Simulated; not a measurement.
Computed with DFT PBE, scalar-relativistic, plane waves, PAW. Settings: cutoff 420 eV, Γ-centred meshes spaced at most about 0.3 Å⁻¹, and about 0.25 Å⁻¹ or finer for metals (2π included), Gaussian smearing. No spin polarisation.

All energies are static (0 K, no zero-point motion).

Compare these two cells of Mo2Se2S, each relaxed at this level.

A.

Space group P2_1/m (No. 11). a = 6.356 Å, b = 3.307 Å, c = 9.058 Å, α = 90.00°, β = 102.60°, γ = 90.00°
```json
{"atom": "Mo", "site": "2e", "symmetry": "m", "x": "0.1011", "y": "0.7500", "z": "0.6144"}
{"atom": "Mo", "site": "2e", "symmetry": "m", "x": "0.3186", "y": "0.7500", "z": "0.0080"}
{"atom": "Se", "site": "2e", "symmetry": "m", "x": "0.5103", "y": "0.7500", "z": "0.7948"}
{"atom": "Se", "site": "2e", "symmetry": "m", "x": "0.0253", "y": "0.2500", "z": "0.8409"}
{"atom": "S", "site": "2e", "symmetry": "m", "x": "0.2685", "y": "0.2500", "z": "0.4907"}
```

B.

Space group P2_1/m (No. 11). a = 6.447 Å, b = 3.293 Å, c = 8.978 Å, α = 90.00°, β = 104.96°, γ = 90.00°
```csv
atom,site,symmetry,x,y,z
Mo,2e,m,0.1121,0.7500,0.6248
Mo,2e,m,0.3250,0.7500,0.0119
Se,2e,m,0.2797,0.2500,0.4814
Se,2e,m,0.0252,0.2500,0.8424
S,2e,m,0.4922,0.7500,0.8086
```

Question: Which placement of the atoms is lower in energy, and by how much?

Answer: B is lower, by 6 meV/atom. The two share one framework of sites and differ in which element sits where. A has space group P2_1/m (No. 11), 18.6 Å³/atom and no gap on its mesh; B has space group P2_1/m (No. 11), 18.4 Å³/atom and no gap. Counting S or Se atoms around Mo (for each partner element, those within 1.25 times its shortest distance or 1.15 times the sum of covalent radii, where it is the nearest in units of that sum or under 1.3), A and B both have Mo 6. In A, Mo on its first site is surrounded by 3 S at 2.33–2.37 Å, 2 Mo at 2.74 Å and 3 Se at 2.75–2.76 Å; Se on its first site has 3 Mo at 2.50 Å and 1 Mo at 2.75 Å; S is surrounded by 3 Mo at 2.33–2.37 Å; 2 more sites not described. In B, around Mo on its first site lie 3 Se at 2.46–2.50 Å, 1 S at 2.58 Å, 2 Se at 2.72 Å and 2 Mo at 2.85 Å; around Se on its first site lie 3 Mo at 2.46–2.50 Å; S is surrounded by 3 Mo at 2.35–2.39 Å and 1 Mo at 2.58 Å; 2 more sites not described. Both come from invented guesses. The lowest form computed is the arrangement of B in a distorted form (P1), 9 meV/atom below it.

The k mesh leaves some 4 meV/atom of noise in the energy of each metallic cell.
